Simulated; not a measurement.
**Two states of YbFe2**

```
Yb Fe
1.0
     3.80554    0.00000    0.00000
     0.00000    3.80554    0.00000
     0.00000    0.00000    5.96952
Yb Fe
2 4
Direct
  0.00000 0.50000 0.70900
  0.50000 0.00000 0.29100
  0.00000 0.00000 0.00000
  0.50000 0.50000 0.00000
  0.00000 0.50000 0.30300
  0.50000 0.00000 0.69700
```

Method: PBE; PAW, plane waves to 420 eV, 6×6×4 Γ-centred mesh, fermi-dirac occupations (width 0.1 eV), atoms fixed.

State A: Fe3 up, Fe4 down, Fe5 up, Fe6 down (collinear spin). State B: Yb1 down, Yb2 down, Fe3 down, Fe4 down, Fe5 down, Fe6 down (collinear spin).

Q: Which state is lower, and how do they differ?

A: State B is lower by 112.7 meV an atom at zero smearing; in free energy at this smearing B lies -108.1 meV an atom from A.

```tsv
state	free energy (meV/atom)	largest moment in a small sphere (μB)	net moment (μB/cell)	gap on mesh (eV)	pressure (GPa)	largest force (eV/Å)
A	108.1	1.95	0.00	metal	17.6	2.61
B	0.0	2.17	9.04	metal	19.1	2.48
```

Origin: a known structure type with other elements, at an estimated volume, so it need not be a known compound. Caveats: atoms or cell far from equilibrium; f shells without a U or exact exchange are poorly placed.

Run times: of two timed runs behind this (inputs of 6 atoms), the shorter needed 4.1 min of wall time and the longer 5.1 min, on one thread (processor not recorded). The program was a development build.
